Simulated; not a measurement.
I, I2 molecule: geometry optimisation

The calculation used an electronic-structure code, DFT, revPBE, plane waves (420 eV) with PAW, scalar-relativistic. The PAW files were generated under PBE, with cores re-solved for the functional.

k-point mesh 1×1×1, Fermi-Dirac smearing 0.01 eV, no spin polarisation. The box is fixed.

Starting structure:

```
I
1.0
    12.00000    0.00000    0.00000
     0.00000   12.30000    0.00000
     0.00000    0.00000   12.60000
I
2
Direct
  0.50000 0.50000 0.39365
  0.50000 0.50000 0.60635
```

Q: What is the relaxed bond length?

A: 2.695 Å (start 2.680 Å).

Cost: the revPBE relaxation behind this (2 atoms in its input) took 10 s on 2 threads of Intel Xeon Platinum 8488C (Sapphire Rapids). The host was shared with other jobs. The program was a development build.
